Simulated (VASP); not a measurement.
# SnTe (Fm-3m) in VASP: further runs

The runs below take SnTe through single point, with PBEsol, r2SCAN, PBE.

Everything below comes from runs of VASP 6.6.1. Logs are shortened: lines on timing, memory, paths and dates and some standing lists are left out, and cuts for length are marked.

**What was measured.**

A printed reference work, textbook reports, for a bulk crystal of SnTe at 300 K: band gap 0.18 eV (direct).

How close the calculation comes is told below.

**1. The cell of the first run**

The structure is cubic, space group Fm-3m (No. 225). The conventional cell has a = 6.285 Å, b = 6.285 Å, c = 6.285 Å, α = 90.00°, β = 90.00°, γ = 90.00°. Within 4.1 Å of Sn (site symmetry m-3m) lie 6 Te at 3.14 Å. Te (site symmetry m-3m) has 6 Sn at 3.14 Å within 4.1 Å.

**2. Single point, PBEsol**

The input, INCAR:

```
SYSTEM = SnTe
ALGO = Normal
EDIFF = 1E-6
ENCUT = 500
GGA = PS
GGA_COMPAT = .False.
ISIF = 2
ISMEAR = 0
LASPH = .True.
LCHARG = .False.
LREAL = .False.
LWAVE = .False.
NBANDS = 17
NELM = 120
PREC = Accurate
SIGMA = 0.01
```

The input, KPOINTS:

```
k-points
0
Gamma
  6 6 6
  0 0 0
```

The input, POSCAR:

```
SnTe
1.0
    0.0000000000      3.1426273699      3.1426273699
    3.1426273699      0.0000000000      3.1426273699
    3.1426273699      3.1426273699      0.0000000000
Sn Te
1 1
Direct
    0.0000000000      0.0000000000      0.0000000000
    0.5000000000      0.5000000000      0.5000000000
```

Potentials or basis: VASP PAW PBE potentials, release 64 (Sn_d, Te).

Command:

```bash
> cat potpaw_PBE.64/Sn_d/POTCAR potpaw_PBE.64/Te/POTCAR > POTCAR
> mpirun -np 1 vasp_std > vasp.out
```

OUTCAR:

```text
SYSTEM = SnTe
   EDIFF = 1E-6
   ENCUT = 500
   GGA = PS
   ISIF = 2
   ISMEAR = 0
   LASPH = .True.
   LREAL = .False.
   NELM = 120
   PREC = Accurate

 ion  position               nearest neighbor table
   1  0.000  0.000  0.000-   2 3.14   2 3.14   2 3.14   2 3.14   2 3.14   2 3.14
   2  0.500  0.500  0.500-   1 3.14   1 3.14   1 3.14   1 3.14   1 3.14   1 3.14

  LATTYP: Found a face centered cubic cell.
 ALAT       =     6.2852547398

  Lattice vectors:

 A1 = (   0.0000000000,   3.1426273699,   3.1426273699)
 A2 = (   3.1426273699,   0.0000000000,   3.1426273699)
 A3 = (   3.1426273699,   3.1426273699,   0.0000000000)

Analysis of symmetry for initial positions (statically):
=====================================================================
 Subroutine PRICEL returns:
 Original cell was already a primitive cell.

 Routine SETGRP: Setting up the symmetry group for a
 face centered cubic supercell.

 Subroutine GETGRP returns: Found 48 space group operations
 (whereof 48 operations were pure point group operations)
 out of a pool of 48 trial point group operations.

The static configuration has the point symmetry O_h .

Analysis of symmetry for dynamics (positions and initial velocities):
=====================================================================
 Subroutine PRICEL returns:
 Original cell was already a primitive cell.

 Routine SETGRP: Setting up the symmetry group for a
 face centered cubic supercell.

 Subroutine GETGRP returns: Found 48 space group operations
 (whereof 48 operations were pure point group operations)
 out of a pool of 48 trial point group operations.

The dynamic configuration has the point symmetry O_h .

 Subroutine INISYM returns: Found 48 space group operations
 (whereof 48 operations are pure point group operations),
 and found     1 'primitive' translations

----------------------------------------------------------------------------------------

                                     Primitive cell

  volume of cell :      62.0738

  direct lattice vectors                    reciprocal lattice vectors
     0.000000000  3.142627370  3.142627370    -0.159102541  0.159102541  0.159102541
     3.142627370  0.000000000  3.142627370     0.159102541 -0.159102541  0.159102541
     3.142627370  3.142627370  0.000000000     0.159102541  0.159102541 -0.159102541

  length of vectors
     4.444346248  4.444346248  4.444346248     0.275573685  0.275573685  0.275573685

  position of ions in fractional coordinates (direct lattice)
     0.000000000  0.000000000  0.000000000
     0.500000000  0.500000000  0.500000000

  ion indices of the primitive-cell ions
   primitive index   ion index
                 1           1
                 2           2

----------------------------------------------------------------------------------------

 KPOINTS: k-points

Automatic generation of k-mesh.
 Grid dimensions read from file:
 generate k-points for:    6    6    6

 Generating k-lattice:

  Cartesian coordinates                     Fractional coordinates (reciprocal lattice)
    -0.026517090  0.026517090  0.026517090     0.166666667  0.000000000  0.000000000
     0.026517090 -0.026517090  0.026517090     0.000000000  0.166666667  0.000000000
     0.026517090  0.026517090 -0.026517090     0.000000000  0.000000000  0.166666667

  Length of vectors
     0.045928947  0.045928947  0.045928947

  Shift w.r.t. Gamma in fractional coordinates (k-lattice)
     0.000000000  0.000000000  0.000000000

 Subroutine IBZKPT returns following result:
 ===========================================

 Found     16 irreducible k-points:

 Following reciprocal coordinates:
            Coordinates               Weight
  0.000000  0.000000  0.000000      1.000000
  0.166667  0.000000  0.000000      8.000000
  0.333333  0.000000  0.000000      8.000000
  0.500000  0.000000  0.000000      4.000000
  0.166667  0.166667  0.000000      6.000000
  0.333333  0.166667  0.000000     24.000000
[... 8 lines left out ...]
 -0.333333  0.333333  0.166667     24.000000
 -0.333333  0.500000  0.166667     12.000000
   k-points           NKPTS =     16   k-points in BZ     NKDIM =     16   number of bands    NBANDS=     17
   number of dos      NEDOS =    301   number of ions     NIONS =      2
   total plane-waves  NPLWV =  32768
   dimension x,y,z NGX =    32 NGY =   32 NGZ =   32
   dimension x,y,z NGXF=    64 NGYF=   64 NGZF=   64
   ions per type =               1   1
   NGX,Y,Z   is equivalent  to a cutoff of  11.97, 11.97, 11.97 a.u.
   NGXF,Y,Z  is equivalent  to a cutoff of  23.94, 23.94, 23.94 a.u.
 SYSTEM =  SnTe
   PREC   = accura    normal or accurate (medium, high low for compatibility)
   ISTART =      0    job   : 0-new  1-cont  2-samecut
   ICHARG =      2    charge: 1-file 2-atom 10-const
   ISPIN  =      1    spin polarized calculation?
   LNONCOLLINEAR =      F non collinear calculations
   LSORBIT =      F    spin-orbit coupling
   LASPH  =      T    aspherical Exc in radial PAW
   ENCUT  =  500.0 eV  36.75 Ry    6.06 a.u.   8.10  8.10  8.10*2*pi/ulx,y,z
   NELM   =    120;   NELMIN=  2; NELMDL= -5     # of ELM steps
   EDIFF  = 0.1E-05   stopping-criterion for ELM
   LREAL  =      F    real-space projection
   EDIFFG = 0.1E-04   stopping-criterion for IOM
   NSW    =      0    number of steps for IOM
   IBRION =     -1    ionic relax: 0-MD 1-quasi-New 2-CG
   NFREE  =      0    steps in history (QN), initial steepest desc. (CG)
   ISIF   =      2    stress and relaxation
   ISYM   =      2    0-nonsym 1-usesym 2-fastsym
   POTIM  = 0.5000    time-step for ionic-motion
   TEBEG  =    0.0;   TEEND  =   0.0 temperature during run
   PSTRESS=    0.0 pullay stress
   NELECT =      20.0000    total number of electrons
   NUPDOWN=      -1.0000    fix difference up-down
   EMIN   =  10.00;   EMAX   =-10.00  energy-range for DOS
   EFERMI =   0.00;   METHOD = LEGACY
   ISMEAR =     0;   SIGMA  =   0.01  broadening in eV -4-tet -1-fermi 0-gaus
   EFERMI_NEDOS =   21; number of points for ismear=-14 and -15
   IALGO  =     38    algorithm
   IMIX   =      4    mixing-type and parameters
     AMIX     =   0.40;   BMIX     =  1.00
     AMIX_MAG =   1.60;   BMIX_MAG =  1.00
  volume/ion in A,a.u.               =      31.04       209.45
  Fermi-wavevector in a.u.,A,eV,Ry     =   1.122316  2.120870 17.137816  1.259594
  Thomas-Fermi vector in A             =   2.258976
   LORBIT       =      0    0 simple, 1 ext, 2 COOP (PROOUT), +10 PAW based schemes
   GGA     = PS    functional components
   LHFCALC =     F    Hartree Fock is set to
   AEXX    =    0.0000 exact exchange contribution
   IVDW    =     0    specifies the selected vdW correction
   LEPSILON=     F    determine dielectric tensor
   LRPA    =     F    only Hartree local field effects (RPA)
 non-spin polarized calculation
 Gauss-broadening in eV      SIGMA  =   0.01
  energy-cutoff  :      500.00
  volume of cell :       62.07
 maximum number of plane-waves:      1591
   NGX = 17   NGY = 17   NGZ = 17

 number of electron      20.0000011 magnetization

 Free energy of the ion-electron system (eV)
  ---------------------------------------------------
  ext. energy  EPLUGINS =         0.00000000
  ---------------------------------------------------
  free energy    TOTEN  =        -8.34088108 eV

  energy without entropy =       -8.34088108  energy(sigma->0) =       -8.34088108

 E-fermi :   6.9506     XC(G=0):  -9.6920

 val. band max:        6.8415532838   @ k =   0.5000   0.0000   0.0000
 cond. band min:       7.0068681262   @ k =   0.5000   0.0000   0.0000
 fundamental gap:      0.1653148424
 Fermi energy:         6.9505969392

 k-point     1 :       0.0000    0.0000    0.0000
  band No.  band energies     occupation
      1     -14.9016      2.00000
      2     -14.9016      2.00000
      3     -14.8938      2.00000
      4     -14.8938      2.00000
      5     -14.8938      2.00000
      6      -5.9802      2.00000
[... 9 lines left out ...]
     16      11.6015      0.00000
     17      13.5647      0.00000

 k-point     2 :       0.1667    0.0000    0.0000
  band No.  band energies     occupation
      1     -14.9027      2.00000
      2     -14.9027      2.00000
      3     -14.8933      2.00000
      4     -14.8921      2.00000
      5     -14.8921      2.00000
      6      -5.7452      2.00000
[... 9 lines left out ...]
     16      12.1666      0.00000
     17      15.3348      0.00000

 k-point     3 :       0.3333    0.0000    0.0000
  band No.  band energies     occupation
      1     -14.9055      2.00000
      2     -14.9055      2.00000
      3     -14.8925      2.00000
      4     -14.8884      2.00000
      5     -14.8884      2.00000
      6      -5.1318      2.00000
[... 9 lines left out ...]
     16      13.7029      0.00000
     17      17.5559      0.00000

 k-point     4 :       0.5000    0.0000    0.0000
  band No.  band energies     occupation
      1     -14.9070      2.00000
      2     -14.9070      2.00000
      3     -14.8921      2.00000
      4     -14.8865      2.00000
      5     -14.8865      2.00000
      6      -4.6727      2.00000
[... 9 lines left out ...]
     16      15.7458      0.00000
     17      15.7458      0.00000
[... 183 lines left out ...]
      1     -14.9120      2.00000
      2     -14.9017      2.00000
      3     -14.8935      2.00000
      4     -14.8870      2.00000
      5     -14.8854      2.00000
      6      -4.6964      2.00000
[... 9 lines left out ...]
     16      15.2400      0.00000
     17      15.9345      0.00000

 k-point    15 :      -0.3333    0.3333    0.1667
  band No.  band energies     occupation
      1     -14.9125      2.00000
      2     -14.9029      2.00000
      3     -14.8904      2.00000
      4     -14.8894      2.00000
      5     -14.8838      2.00000
      6      -4.3813      2.00000
[... 9 lines left out ...]
     16      16.7651      0.00000
     17      16.8409      0.00000

 k-point    16 :      -0.3333    0.5000    0.1667
  band No.  band energies     occupation
      1     -14.9162      2.00000
      2     -14.9001      2.00000
      3     -14.8941      2.00000
      4     -14.8863      2.00000
      5     -14.8823      2.00000
      6      -4.2943      2.00000
[... 9 lines left out ...]
     16      17.0264      0.00000
     17      18.1049      0.00000

------------------------ aborting loop because EDIFF is reached ----------------------------------------

  FORCE on cell =-STRESS in cart. coord.  units (eV):
  Direction    XX          YY          ZZ          XY          YZ          ZX
  --------------------------------------------------------------------------------------
  -------------------------------------------------------------------------------------
  Total       -0.0037864     -0.0037864     -0.0037864      0.0000000      0.0000000     -0.0000000
  in kB       -0.0977300     -0.0977300     -0.0977300      0.0000000      0.0000000     -0.0000000
  external PRESSURE =      -0.0977300 kB  Pullay stress =       0.0000000 kB

 VOLUME and BASIS-vectors are now :
 -----------------------------------------------------------------------------
  energy-cutoff  :      500.00
  volume of cell :       62.07
      direct lattice vectors                 reciprocal lattice vectors
     0.000000000  3.142627370  3.142627370    -0.159102541  0.159102541  0.159102541
     3.142627370  0.000000000  3.142627370     0.159102541 -0.159102541  0.159102541
     3.142627370  3.142627370  0.000000000     0.159102541  0.159102541 -0.159102541

 POSITION                                       TOTAL-FORCE (eV/Angst)
 -----------------------------------------------------------------------------------
      0.00000      0.00000      0.00000        -0.000000     -0.000000     -0.000000
      3.14263      3.14263      3.14263         0.000000      0.000000      0.000000
 -----------------------------------------------------------------------------------
    total drift:                                0.000000     -0.000000     -0.000000

  FREE ENERGIE OF THE ION-ELECTRON SYSTEM (eV)
  ---------------------------------------------------
  free  energy   TOTEN  =        -8.3408810845 eV

  energy  without entropy=       -8.3408810845  energy(sigma->0) =       -8.34088108
```

It took 9.8 s on 1 thread of Intel Xeon 8481C, shared host; peak memory 0.18 GiB.

Results:

```yaml
Free_energy: -8.3409 eV
Pressure: 0.0 GPa
Band_gap_on_the_k_mesh: 0.17 eV
```

Caveat: semilocal functionals underestimate gaps, and a narrow one can read as zero; the PAW data sets were made with another functional, which shifts forces and pressure a little; spin-orbit coupling is left out, which moves the levels of the heavy elements.

(Continued in part 2 of 2.)
